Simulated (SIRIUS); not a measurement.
# CuO (P-6m2) in SIRIUS: a series of runs, part 2 of 4

SIRIUS 7.12.0. Earlier steps stand in the parts before.

### 3 Equation of state, BLYP, 9.26 Å³/atom (volume scaled by 0.96)

File sirius.json:

```json
{
  "control": {
    "processing_unit": "cpu",
    "std_evp_solver_name": "lapack",
    "gen_evp_solver_name": "lapack",
    "verbosity": 2,
    "print_forces": false,
    "ortho_rf": true,
    "use_second_variation": true,
    "rmt_max": 3.0,
    "num_bands_to_print": 22,
    "save_wf": true
  },
  "parameters": {
    "electronic_structure_method": "full_potential_lapwlo",
    "xc_functionals": ["XC_GGA_X_B88", "XC_GGA_C_LYP"],
    "core_relativity": "dirac",
    "valence_relativity": "iora",
    "num_fv_states": 22,
    "smearing": "fermi_dirac",
    "smearing_width": 0.0018374661,
    "pw_cutoff": 24,
    "gk_cutoff": 4.62,
    "lmax_apw": 12,
    "lmax_rho": 8,
    "lmax_pot": 8,
    "num_mag_dims": 0,
    "auto_rmt": 0,
    "ngridk": [6, 6, 5],
    "shiftk": [0, 0, 0],
    "num_dft_iter": 80,
    "energy_tol": 1e-07,
    "density_tol": 1e-05,
    "use_symmetry": true
  },
  "settings": {"tol_ne": 1e-10},
  "iterative_solver": {"type": "exact"},
  "mixer": {"type": "anderson", "beta": 0.5, "max_history": 8},
  "unit_cell": {
    "lattice_vectors": [[5.2874379991, 0.0, 0.0], [-2.6437189903, 4.5790556307, 0.0], [0.0, 0.0, 5.1602775181]],
    "atom_types": ["Cu", "O"],
    "atom_files": {"Cu": "Cu.json", "O": "O.json"},
    "atoms": {"Cu": [[0.0, 0.0, 0.0]], "O": [[0.6666666667, 0.3333333333, 0.5]]}
  }
}
```

File Cu.json:

```json
{
  "name": "copper",
  "symbol": "Cu",
  "number": 29,
  "mass": 63.546,
  "rmin": 1e-06,
  "rmt": 2.34,
  "nrmt": 800,
  "rinf": 15.61,
  "core": "1s2s2p",
  "valence": [
    {"basis": [{"enu": 0.04, "dme": 0, "n": 0, "auto": 0}, {"enu": 0.04, "dme": 1, "n": 0, "auto": 0}]},
    {"l": 0, "n": 1, "basis": [{"enu": 0.14, "dme": 0, "n": 0, "auto": 0}]},
    {"l": 1, "n": 2, "basis": [{"enu": 0.14, "dme": 0, "n": 0, "auto": 0}]},
    {"l": 2, "n": 3, "basis": [{"enu": 0.14, "dme": 0, "n": 0, "auto": 0}]},
    {"l": 3, "n": 4, "basis": [{"enu": 0.14, "dme": 0, "n": 0, "auto": 0}]}
  ],
  "lo": [
    {"l": 0, "basis": [{"enu": 0.14, "dme": 0, "n": 0, "auto": 0}, {"enu": 0.14, "dme": 1, "n": 0, "auto": 0}]},
    {
      "l": 0,
      "basis": [{"enu": -3.8659, "dme": 0, "n": 3, "auto": 1}, {"enu": -3.8659, "dme": 1, "n": 3, "auto": 1}]
    },
    {
      "l": 0,
      "basis": [{"enu": -3.8659, "dme": 1, "n": 3, "auto": 1}, {"enu": 0.14, "dme": 0, "n": 0, "auto": 0}]
    },
    {"l": 0, "basis": [{"enu": 0.14, "dme": 0, "n": 0, "auto": 0}, {"enu": 3.0621, "dme": 0, "n": 0, "auto": 0}]},
    {"l": 1, "basis": [{"enu": 0.14, "dme": 0, "n": 0, "auto": 0}, {"enu": 0.14, "dme": 1, "n": 0, "auto": 0}]},
    {
      "l": 1,
      "basis": [{"enu": -2.3253, "dme": 0, "n": 3, "auto": 1}, {"enu": -2.3253, "dme": 1, "n": 3, "auto": 1}]
    },
    {
      "l": 1,
      "basis": [{"enu": -2.3253, "dme": 1, "n": 3, "auto": 1}, {"enu": 0.14, "dme": 0, "n": 0, "auto": 0}]
    },
    {"l": 1, "basis": [{"enu": 0.14, "dme": 0, "n": 0, "auto": 0}, {"enu": 3.5004, "dme": 0, "n": 0, "auto": 0}]},
    {"l": 2, "basis": [{"enu": 0.14, "dme": 0, "n": 0, "auto": 0}, {"enu": 0.14, "dme": 1, "n": 0, "auto": 0}]},
    {"l": 2, "basis": [{"enu": 0.14, "dme": 1, "n": 0, "auto": 0}, {"enu": 0.14, "dme": 2, "n": 0, "auto": 0}]},
    {"l": 2, "basis": [{"enu": 0.14, "dme": 0, "n": 0, "auto": 0}, {"enu": 2.989, "dme": 0, "n": 0, "auto": 0}]},
    {"l": 3, "basis": [{"enu": 0.14, "dme": 0, "n": 0, "auto": 0}, {"enu": 0.14, "dme": 1, "n": 0, "auto": 0}]},
    {"l": 3, "basis": [{"enu": 0.14, "dme": 0, "n": 0, "auto": 0}, {"enu": 3.3177, "dme": 0, "n": 0, "auto": 0}]}
  ],
  "free_atom": [... radial grid and density of the free atom, the start of the SCF ...]
}
```

File O.json:

```json
{
  "name": "oxygen",
  "symbol": "O",
  "number": 8,
  "mass": 15.9994,
  "rmin": 1e-06,
  "rmt": 1.56,
  "nrmt": 800,
  "rinf": 11.55,
  "core": "1s",
  "valence": [
    {"basis": [{"enu": 0.04, "dme": 0, "n": 0, "auto": 0}, {"enu": 0.04, "dme": 1, "n": 0, "auto": 0}]},
    {"l": 0, "n": 1, "basis": [{"enu": -0.0771, "dme": 0, "n": 0, "auto": 0}]},
    {"l": 1, "n": 2, "basis": [{"enu": 0.14, "dme": 0, "n": 0, "auto": 0}]},
    {"l": 2, "n": 3, "basis": [{"enu": 0.14, "dme": 0, "n": 0, "auto": 0}]},
    {"l": 3, "n": 4, "basis": [{"enu": 0.14, "dme": 0, "n": 0, "auto": 0}]}
  ],
  "lo": [
    {
      "l": 0,
      "basis": [{"enu": -0.0771, "dme": 0, "n": 0, "auto": 0}, {"enu": -0.0771, "dme": 1, "n": 0, "auto": 0}]
    },
    {
      "l": 0,
      "basis": [{"enu": -0.0771, "dme": 1, "n": 0, "auto": 0}, {"enu": -0.0771, "dme": 2, "n": 0, "auto": 0}]
    },
    {
      "l": 0,
      "basis": [{"enu": -0.0771, "dme": 0, "n": 0, "auto": 0}, {"enu": 4.8538, "dme": 0, "n": 0, "auto": 0}]
    },
    {"l": 1, "basis": [{"enu": 0.14, "dme": 0, "n": 0, "auto": 0}, {"enu": 0.14, "dme": 1, "n": 0, "auto": 0}]},
    {"l": 1, "basis": [{"enu": 0.14, "dme": 1, "n": 0, "auto": 0}, {"enu": 0.14, "dme": 2, "n": 0, "auto": 0}]},
    {"l": 1, "basis": [{"enu": 0.14, "dme": 0, "n": 0, "auto": 0}, {"enu": 5.8106, "dme": 0, "n": 0, "auto": 0}]},
    {"l": 2, "basis": [{"enu": 0.14, "dme": 0, "n": 0, "auto": 0}, {"enu": 0.14, "dme": 1, "n": 0, "auto": 0}]},
    {"l": 2, "basis": [{"enu": 0.14, "dme": 1, "n": 0, "auto": 0}, {"enu": 0.14, "dme": 2, "n": 0, "auto": 0}]},
    {"l": 2, "basis": [{"enu": 0.14, "dme": 0, "n": 0, "auto": 0}, {"enu": 6.5503, "dme": 0, "n": 0, "auto": 0}]},
    {"l": 3, "basis": [{"enu": 0.14, "dme": 0, "n": 0, "auto": 0}, {"enu": 0.14, "dme": 1, "n": 0, "auto": 0}]}
  ],
  "free_atom": [... radial grid and density of the free atom, the start of the SCF ...]
}
```

File sirius_start.json:

```json
{
  "control": {
    "processing_unit": "cpu",
    "std_evp_solver_name": "lapack",
    "gen_evp_solver_name": "lapack",
    "verbosity": 1,
    "print_forces": false,
    "ortho_rf": true,
    "use_second_variation": true,
    "rmt_max": 3.0,
    "num_bands_to_print": 22,
    "save_wf": false
  },
  "parameters": {
    "electronic_structure_method": "full_potential_lapwlo",
    "xc_functionals": ["XC_LDA_X", "XC_LDA_C_PW"],
    "core_relativity": "dirac",
    "valence_relativity": "iora",
    "num_fv_states": 22,
    "smearing": "fermi_dirac",
    "smearing_width": 0.0055123983,
    "pw_cutoff": 24,
    "gk_cutoff": 3.69,
    "lmax_apw": 12,
    "lmax_rho": 8,
    "lmax_pot": 8,
    "num_mag_dims": 0,
    "auto_rmt": 0,
    "ngridk": [2, 2, 2],
    "shiftk": [0, 0, 0],
    "num_dft_iter": 30,
    "energy_tol": 0.01,
    "density_tol": 0.05,
    "use_symmetry": true
  },
  "settings": {"tol_ne": 1e-10},
  "iterative_solver": {"type": "exact"},
  "mixer": {"type": "anderson", "beta": 0.5, "max_history": 8},
  "unit_cell": {
    "lattice_vectors": [[5.2874379991, 0.0, 0.0], [-2.6437189903, 4.5790556307, 0.0], [0.0, 0.0, 5.1602775181]],
    "atom_types": ["Cu", "O"],
    "atom_files": {"Cu": "Cu.json", "O": "O.json"},
    "atoms": {"Cu": [[0.0, 0.0, 0.0]], "O": [[0.6666666667, 0.3333333333, 0.5]]}
  }
}
```

Potentials or basis: all-electron FP-LAPW, apw+lo standard.

The run is started by

```bash
$ OMP_NUM_THREADS=2 sirius.scf --input=sirius_start.json --output=start.json
$ OMP_NUM_THREADS=2 sirius.scf --input=sirius.json --output=output.json --task=1
```

Run time: 27 s. Hardware: 2 threads of Arm Neoverse V2, shared host; peak memory 0.44 GiB.

Results (log left out):

- Free energy: -47093.0413 eV
- Band gap on the k mesh: none (metal or under the smearing width)
- All electrons inside the program's atomic spheres: Cu 28.07; O 6.98 (radii Cu 2.34, O 1.56 bohr)

Caveat: the k mesh is coarse (spacing up to 0.46 Å⁻¹), so the values aren't converged; an odd number of electrons without spin polarisation forces a metal; a magnetic or distorted state may lie lower; the run has no spin polarisation; semilocal functionals often make such compounds metallic where correlation or magnetic order opens a gap, which also shifts bond lengths.

### 4 Equation of state, BLYP, 9.45 Å³/atom (volume scaled by 0.98)

sirius.json: that of step 3 with these lines changed.

```diff
@@ -39,3 +39,3 @@
   "unit_cell": {
-    "lattice_vectors": [[5.2874379991, 0.0, 0.0], [-2.6437189903, 4.5790556307, 0.0], [0.0, 0.0, 5.1602775181]],
+    "lattice_vectors": [[5.3239042411, 0.0, 0.0], [-2.6619521111, 4.6106363226, 0.0], [0.0, 0.0, 5.1958667634]],
     "atom_types": ["Cu", "O"],
```

File Cu.json:

```json
{
  "name": "copper",
  "symbol": "Cu",
  "number": 29,
  "mass": 63.546,
  "rmin": 1e-06,
  "rmt": 2.34,
  "nrmt": 800,
  "rinf": 15.61,
  "core": "1s2s2p",
  "valence": [
    {"basis": [{"enu": 0.03, "dme": 0, "n": 0, "auto": 0}, {"enu": 0.03, "dme": 1, "n": 0, "auto": 0}]},
    {"l": 0, "n": 1, "basis": [{"enu": 0.13, "dme": 0, "n": 0, "auto": 0}]},
    {"l": 1, "n": 2, "basis": [{"enu": 0.13, "dme": 0, "n": 0, "auto": 0}]},
    {"l": 2, "n": 3, "basis": [{"enu": 0.13, "dme": 0, "n": 0, "auto": 0}]},
    {"l": 3, "n": 4, "basis": [{"enu": 0.13, "dme": 0, "n": 0, "auto": 0}]}
  ],
  "lo": [
    {"l": 0, "basis": [{"enu": 0.13, "dme": 0, "n": 0, "auto": 0}, {"enu": 0.13, "dme": 1, "n": 0, "auto": 0}]},
    {
      "l": 0,
      "basis": [{"enu": -3.8759, "dme": 0, "n": 3, "auto": 1}, {"enu": -3.8759, "dme": 1, "n": 3, "auto": 1}]
    },
    {
      "l": 0,
      "basis": [{"enu": -3.8759, "dme": 1, "n": 3, "auto": 1}, {"enu": 0.13, "dme": 0, "n": 0, "auto": 0}]
    },
    {"l": 0, "basis": [{"enu": 0.13, "dme": 0, "n": 0, "auto": 0}, {"enu": 3.0521, "dme": 0, "n": 0, "auto": 0}]},
    {"l": 1, "basis": [{"enu": 0.13, "dme": 0, "n": 0, "auto": 0}, {"enu": 0.13, "dme": 1, "n": 0, "auto": 0}]},
    {
      "l": 1,
      "basis": [{"enu": -2.3353, "dme": 0, "n": 3, "auto": 1}, {"enu": -2.3353, "dme": 1, "n": 3, "auto": 1}]
    },
    {
      "l": 1,
      "basis": [{"enu": -2.3353, "dme": 1, "n": 3, "auto": 1}, {"enu": 0.13, "dme": 0, "n": 0, "auto": 0}]
    },
    {"l": 1, "basis": [{"enu": 0.13, "dme": 0, "n": 0, "auto": 0}, {"enu": 3.4904, "dme": 0, "n": 0, "auto": 0}]},
    {"l": 2, "basis": [{"enu": 0.13, "dme": 0, "n": 0, "auto": 0}, {"enu": 0.13, "dme": 1, "n": 0, "auto": 0}]},
    {"l": 2, "basis": [{"enu": 0.13, "dme": 1, "n": 0, "auto": 0}, {"enu": 0.13, "dme": 2, "n": 0, "auto": 0}]},
    {"l": 2, "basis": [{"enu": 0.13, "dme": 0, "n": 0, "auto": 0}, {"enu": 2.979, "dme": 0, "n": 0, "auto": 0}]},
    {"l": 3, "basis": [{"enu": 0.13, "dme": 0, "n": 0, "auto": 0}, {"enu": 0.13, "dme": 1, "n": 0, "auto": 0}]},
    {"l": 3, "basis": [{"enu": 0.13, "dme": 0, "n": 0, "auto": 0}, {"enu": 3.3077, "dme": 0, "n": 0, "auto": 0}]}
  ],
  "free_atom": [... radial grid and density of the free atom, the start of the SCF ...]
}
```

File O.json:

```json
{
  "name": "oxygen",
  "symbol": "O",
  "number": 8,
  "mass": 15.9994,
  "rmin": 1e-06,
  "rmt": 1.56,
  "nrmt": 800,
  "rinf": 11.55,
  "core": "1s",
  "valence": [
    {"basis": [{"enu": 0.03, "dme": 0, "n": 0, "auto": 0}, {"enu": 0.03, "dme": 1, "n": 0, "auto": 0}]},
    {"l": 0, "n": 1, "basis": [{"enu": -0.0871, "dme": 0, "n": 0, "auto": 0}]},
    {"l": 1, "n": 2, "basis": [{"enu": 0.13, "dme": 0, "n": 0, "auto": 0}]},
    {"l": 2, "n": 3, "basis": [{"enu": 0.13, "dme": 0, "n": 0, "auto": 0}]},
    {"l": 3, "n": 4, "basis": [{"enu": 0.13, "dme": 0, "n": 0, "auto": 0}]}
  ],
  "lo": [
    {
      "l": 0,
      "basis": [{"enu": -0.0871, "dme": 0, "n": 0, "auto": 0}, {"enu": -0.0871, "dme": 1, "n": 0, "auto": 0}]
    },
    {
      "l": 0,
      "basis": [{"enu": -0.0871, "dme": 1, "n": 0, "auto": 0}, {"enu": -0.0871, "dme": 2, "n": 0, "auto": 0}]
    },
    {
      "l": 0,
      "basis": [{"enu": -0.0871, "dme": 0, "n": 0, "auto": 0}, {"enu": 4.8438, "dme": 0, "n": 0, "auto": 0}]
    },
    {"l": 1, "basis": [{"enu": 0.13, "dme": 0, "n": 0, "auto": 0}, {"enu": 0.13, "dme": 1, "n": 0, "auto": 0}]},
    {"l": 1, "basis": [{"enu": 0.13, "dme": 1, "n": 0, "auto": 0}, {"enu": 0.13, "dme": 2, "n": 0, "auto": 0}]},
    {"l": 1, "basis": [{"enu": 0.13, "dme": 0, "n": 0, "auto": 0}, {"enu": 5.8006, "dme": 0, "n": 0, "auto": 0}]},
    {"l": 2, "basis": [{"enu": 0.13, "dme": 0, "n": 0, "auto": 0}, {"enu": 0.13, "dme": 1, "n": 0, "auto": 0}]},
    {"l": 2, "basis": [{"enu": 0.13, "dme": 1, "n": 0, "auto": 0}, {"enu": 0.13, "dme": 2, "n": 0, "auto": 0}]},
    {"l": 2, "basis": [{"enu": 0.13, "dme": 0, "n": 0, "auto": 0}, {"enu": 6.5403, "dme": 0, "n": 0, "auto": 0}]},
    {"l": 3, "basis": [{"enu": 0.13, "dme": 0, "n": 0, "auto": 0}, {"enu": 0.13, "dme": 1, "n": 0, "auto": 0}]}
  ],
  "free_atom": [... radial grid and density of the free atom, the start of the SCF ...]
}
```

sirius_start.json: that of step 3 with these lines changed.

```diff
@@ -39,3 +39,3 @@
   "unit_cell": {
-    "lattice_vectors": [[5.2874379991, 0.0, 0.0], [-2.6437189903, 4.5790556307, 0.0], [0.0, 0.0, 5.1602775181]],
+    "lattice_vectors": [[5.3239042411, 0.0, 0.0], [-2.6619521111, 4.6106363226, 0.0], [0.0, 0.0, 5.1958667634]],
     "atom_types": ["Cu", "O"],
```

The run is started by

```bash
$ OMP_NUM_THREADS=2 sirius.scf --input=sirius_start.json --output=start.json
$ OMP_NUM_THREADS=2 sirius.scf --input=sirius.json --output=output.json --task=1
```

Wall time 27 s (2 threads of Arm Neoverse V2, shared host); peak memory 0.44 GiB.

Results (log left out):

```yaml
Free_energy: -47093.0714 eV
Band_gap_on_the_k_mesh: none (metal or under the smearing width)
All_electrons_inside_the_program's_atomic_spheres: Cu 28.03; O 6.97 (radii Cu 2.34, O 1.56 bohr)
```

Caveat: the k mesh is coarse (spacing up to 0.46 Å⁻¹), so the values aren't converged; an odd number of electrons without spin polarisation forces a metal; a magnetic or distorted state may lie lower; the run has no spin polarisation; semilocal functionals often make such compounds metallic where correlation or magnetic order opens a gap, which also shifts bond lengths.

(Continued in part 3 of 4.)
